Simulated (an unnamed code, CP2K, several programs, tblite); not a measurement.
Energy against volume for zincblende CsCl, at fixed shape and fractional coordinates, computed by several methods (PBE and r2SCAN, where shown, with plane waves in the unnamed code); the cell shown is that of r2SCAN. Space group F-43m (No. 216), cubic; a = 7.811 Å in the conventional setting, 59.58 Å³ an atom. Cs is surrounded by 4 Cl at 3.38 Å; Cl is surrounded by 4 Cs at 3.38 Å. Computed, not measured; no magnetism was allowed, and whether the structure is a known phase isn't checked. Energies count from each curve's lowest point; fits are third-order Birch-Murnaghan.

Space group F-43m (No. 216). a = 7.811 Å, b = 7.811 Å, c = 7.811 Å, α = 90.00°, β = 90.00°, γ = 90.00°
```csv
atom,site,symmetry,x,y,z
Cs,4a,-43m,0.0000,0.0000,0.0000
Cl,4d,-43m,0.2500,0.2500,0.7500
```

light PBE (260 eV and a coarse mesh), on the shape of the cell shown:
```
V (Å³/atom)  E (meV/atom)
     54.811         16.77
     57.194          8.17
     59.577          0.00
     61.960          4.09
     64.343          7.80
     66.726         19.33
```
The points scatter about the fit by more than 0.3 meV an atom, since at so low a cutoff the number of plane waves jumps with the volume, so no fit is quoted.

GFN2-xTB (tblite), on the shape of the cell shown, as a cluster of 8 atoms at the zone centre:

| V (Å³/atom) | E (meV/atom) |
| --- | --- |
| 52.428 | 24.01 |
| 56.002 | 24.41 |
| 59.577 | 23.41 |
| 63.151 | 21.05 |
| 66.726 | 0.00 |

The points scatter about the fit by more than 0.3 meV an atom, so no fit is quoted.

**Question.** PBE/SZV (CP2K), on the shape of the cell shown, gives

| V (Å³/atom) | E (meV/atom) |
| --- | --- |
| 52.428 | 88.38 |
| 56.002 | 36.71 |
| 59.577 | 9.65 |
| 63.151 | 0.00 |
| 66.726 | 2.68 |

What equilibrium volume and bulk modulus follow?

**Answer.** V₀ = 64.00 Å³ an atom and B₀ = 9 GPa.

**Question.** PBE/DZVP (CP2K), on the shape of the cell shown, gives
```csv
V (Å³/atom),E (meV/atom)
52.428,31.87
56.002,6.84
59.577,0.00
63.151,5.99
66.726,21.04
```
What equilibrium volume and bulk modulus follow?

**Answer.** V₀ = 59.49 Å³ an atom and B₀ = 10 GPa.

r2SCAN, on the shape of its own relaxed cell:
```csv
V (Å³/atom),E (meV/atom)
56.002,5.47
57.789,1.00
59.577,0.00
61.364,1.91
63.151,6.26
```
V₀ = 59.25 Å³ an atom and B₀ = 9 GPa.

Wall time of the runs, where recorded: PBE single point in the unnamed code (6 runs, 2 atoms), 0.36 to 0.5 s each on 2 threads; r2SCAN single point in the unnamed code (5 runs, 2 atoms), 3.5 to 3.7 s each on 2 threads. They ran on Arm Neoverse V1. The times give a sense of scale, and aren't a controlled comparison. The hosts were shared, and the unnamed code was a development build.
